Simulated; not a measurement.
A trial structure of DyI3 was built thus: random cell by space group and Wyckoff sites (P-6, No. 174). The dimensions are guesses.

```xyz
4
Lattice="5.8583 0.0000 0.0000 -2.9291 5.0734 0.0000 0.0000 0.0000 5.9721" Properties=species:S:1:pos:R:3 pbc="T T T"
Dy    0.0000    0.0000    0.0000
I     4.2289    2.3130    2.9860
I     1.7407    2.5058    2.9860
I     2.8178    0.2546    2.9860
```

Computed with DFT PBE, scalar-relativistic, plane waves, PAW, and for the lanthanide a 4f-in-core norm-conserving potential. Cutoff 630 eV, Gaussian smearing, Γ-centred meshes. Cell and atoms relax first on a coarse mesh, the cell is then made exact in the group found at 0.06 to 0.08 Å, and last on a converged mesh; the steps can't lower the symmetry of their start. No spin polarisation.

A guess keeps its type if space group and coordination stay and the shape of the cell changes little (axis ratios within about 15 %, angles within 6°); the volume may change.

**Question.** Does this structure survive the relaxation?

**Answer.** It doesn't keep its type. The symmetry goes from P-6 (No. 174) to P-62m (No. 189). The volume per atom grows by 25.3 %, from 44.4 to 55.6 Å³. The shortest distance goes from 2.50 Å (I–I) to 3.05 Å (Dy–I). Counting neighbours within 15 % of an atom's shortest distance, the start has Dy 12, I 2 and the end Dy 6, I 2. In detail, at the end Dy is surrounded by 6 I at 3.05 Å and 2 Dy at 3.99 Å; I is surrounded by 2 Dy at 3.05 Å.

```cif
data_structure
_symmetry_space_group_name_H-M 'P-62m'
_symmetry_Int_Tables_number 189
_cell_length_a 8.0271
_cell_length_b 8.0271
_cell_length_c 3.9867
_cell_angle_alpha 90.000
_cell_angle_beta 90.000
_cell_angle_gamma 120.000
_cell_volume 222.47
loop_
_atom_site_label
_atom_site_type_symbol
_atom_site_symmetry_multiplicity
_atom_site_Wyckoff_symbol
_atom_site_fract_x
_atom_site_fract_y
_atom_site_fract_z
_atom_site_occupancy
Dy1 Dy 1 a 0.00000 0.00000 0.00000 1
I1 I 3 g 0.00000 0.28819 0.50000 1
```

The last run used a 6×6×8 mesh (in the run's order of axes) for its 4-atom cell and Gaussian smearing of 0.02 eV. No dispersion correction is applied, so the spacing and binding between layers, chains or molecules are poorly described. These runs have no spin–orbit coupling, which can matter for I. A structure relaxed within its symmetry needn't be a true minimum.

The lanthanide is trivalent by construction, without f bands, f moments or other valences.

Timing: of two of the runs behind this (PBE cell relaxation; inputs of 4 atoms), the shorter needed 2 min of wall time and the longer 4.9 min, on one thread of Arm Neoverse V2. Launch command: `dft run input.yaml --threads 1 --pin off --max-ram 2816MiB --backend cpu --events-out ev --progress --plain --runs-dir out`. The hosts were shared, so the times are rough. The program was a development build.
